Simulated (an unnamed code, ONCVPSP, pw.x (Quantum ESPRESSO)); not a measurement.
**From atom to crystal: ONCV potential for Si (Z = 14)**

silicon, optimised norm-conserving Vanderbilt (ONCV), made with ONCVPSP 4.0.1 (PBE, scalar-relativistic). Core [Ne], reference 3s2 3p2. Waves: 3s: rc 1.70 bohr, ncon 3, nbas 7, qcut 3.4 1/bohr, 1 projector; 3p: rc 2.10 bohr, ncon 4, nbas 7, qcut 3.7 1/bohr, 2 projectors, debl 1.3 Ha; d scattering state at 0.1 Ha: rc 2.05 bohr, ncon 4, nbas 7, qcut 4.7 1/bohr, 2 projectors, debl 1.5 Ha. Local part: polynomial inside 1.10 bohr (lpopt 5, dvloc0 4 Ha). Core correction: Teter function, fcfact 5.5, rcfact 1.8.

Atomic tests: cutoffs needed: 11 Ha and 44 Ha (the cutoffs (Ha) at which the residual kinetic energy of the hardest occupied pseudo-wave falls to 1 and 0.1 mHa per electron); ghost test: no bound ghost flagged; no localised positive-energy state flagged; largest excitation error: -460 meV (all-electron minus pseudo) for 3s1 3p0, out of 4 test configurations.

Crystal test: diamond Si in pw.x 7.5, no spin, 8³ k-points, Fermi–Dirac smearing 0.01 Ry, cutoffs 105/420 Ry. The reference is all-electron LAPW (unnamed code) with the same functional, mesh and smearing; V0 and B0 come from Birch–Murnaghan fits to the pressures at five volumes. Errors are pseudo minus all-electron; Δ is the rms difference of the E(V) curves that follow from these fits, minima aligned, over ±6 % about the mean V0. Mesh and smearing are coarse, so the numbers serve the comparison and aren't converged zero-temperature values; the lattice is a test structure that the element need not adopt.

All-electron: a0 = 5.469 Å (V0 = 20.45 Å³/atom), B0 = 88.5 GPa.

Question: How far does the potential miss the all-electron equation of state?

Answer: mean pressure error (GPa): -0.43; a0 (Å): 5.461; a0 error (%): -0.16; B0 error (%): +5.6; Δ (meV/atom): 1.9.

| V (Å³/atom) | P all-electron (GPa) | P pseudo (GPa) |
| --- | --- | --- |
| 19.440 | 5.01 | 4.74 |
| 19.951 | 2.31 | 1.95 |
| 20.463 | -0.05 | -0.50 |
| 20.975 | -2.12 | -2.64 |
| 21.486 | -3.93 | -4.50 |

Question: At the middle volume, how do free energy and pressure move when the wave cutoff is lowered (ecutrho kept at four times it)?

Answer:

```json
{"cutoff (Ry)": "47", "shift of F (meV/atom)": "+17.5", "shift of P (GPa)": "-0.20"}
{"cutoff (Ry)": "63", "shift of F (meV/atom)": "+10.9", "shift of P (GPa)": "-0.02"}
{"cutoff (Ry)": "84", "shift of F (meV/atom)": "+4.4", "shift of P (GPa)": "-0.19"}
```

The run at the middle volume (29 k-points, 7 iterations) took about 39 s on one core of a shared host (Intel(R) Xeon(R) Processor @ 2.60GHz, 24 threads, 31 GiB, load 12).
